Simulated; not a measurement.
All numbers below come from DFT PBE, scalar-relativistic, plane waves, PAW. All cells share a 420 eV cutoff and Γ-centred k meshes spaced at most about 0.3 Å⁻¹ (about 0.25 or finer for metals, 2π included). No spin polarisation in the final relaxations.

These are static total energies at zero pressure.

Two relaxed structures of ZrSi4Pd:

A.

```yaml
crystal:
  lattice:
    - [0.00000, 3.56534, 3.56534]
    - [3.56534, 0.00000, 3.56534]
    - [3.56534, 3.56534, 0.00000]
  atoms:
    - { symbol: Zr, position: [0.25000, 0.25000, 0.25000] }
    - { symbol: Si, position: [0.62647, 0.12059, 0.62647] }
    - { symbol: Si, position: [0.62647, 0.62647, 0.12059] }
    - { symbol: Si, position: [0.62647, 0.62647, 0.62647] }
    - { symbol: Si, position: [0.12059, 0.62647, 0.62647] }
    - { symbol: Pd, position: [0.00000, 0.00000, 0.00000] }
```

B.

```yaml
crystal:
  lattice:
    - [3.03478, 0.00000, 0.00000]
    - [-1.51739, 2.62820, 0.00000]
    - [0.00000, 0.00000, 12.02997]
  atoms:
    - { symbol: Zr, position: [0.33333, 0.66667, 0.50000] }
    - { symbol: Si, position: [0.00000, 0.00000, 0.15387] }
    - { symbol: Si, position: [0.66667, 0.33333, 0.31275] }
    - { symbol: Si, position: [0.66667, 0.33333, 0.68725] }
    - { symbol: Si, position: [0.00000, 0.00000, 0.84613] }
    - { symbol: Pd, position: [0.33333, 0.66667, 0.00000] }
```

Question: Which is lower in energy, and by how much?

Answer: They are level within the accuracy (3 meV/atom apart, with A the lower in these runs). A has space group F-43m (No. 216), 15.1 Å³/atom and no gap on its mesh; B has space group P-6m2 (No. 187), 16.0 Å³/atom and no gap. Counting Si atoms around Pd and Zr (those within 1.25 times the shortest such distance or 1.15 times the sum of covalent radii; the shortest distance is added where it is long for a bond), A has Zr 12, Pd 12 from 3.0 Å and B has Zr 6, Pd 6. A holds Si–Si bonds in all directions (shortest 2.49 Å); in B the shortest Si–Si distance is 2.59 Å, near bonding range too. Both come from invented guesses. A third cell relaxed alike, in P4/mmm, lies 194 meV/atom below the lower of the two.

For metals, differences of a few meV/atom aren't resolved. Cells relaxed within their symmetry can be saddle points.

Time and hardware: 3 of the runs behind this (PBE cell relaxation; inputs of 6 atoms) needed 27 to 46 s of wall time each, on one thread of Intel Xeon 6975P-C (Granite Rapids). Launch command: `dft run input.yaml --threads 1 --pin off --max-ram 2560MiB --backend cpu --events-out ev --progress --plain --runs-dir out`. The hosts were shared, so the times are rough. The program was a development build.
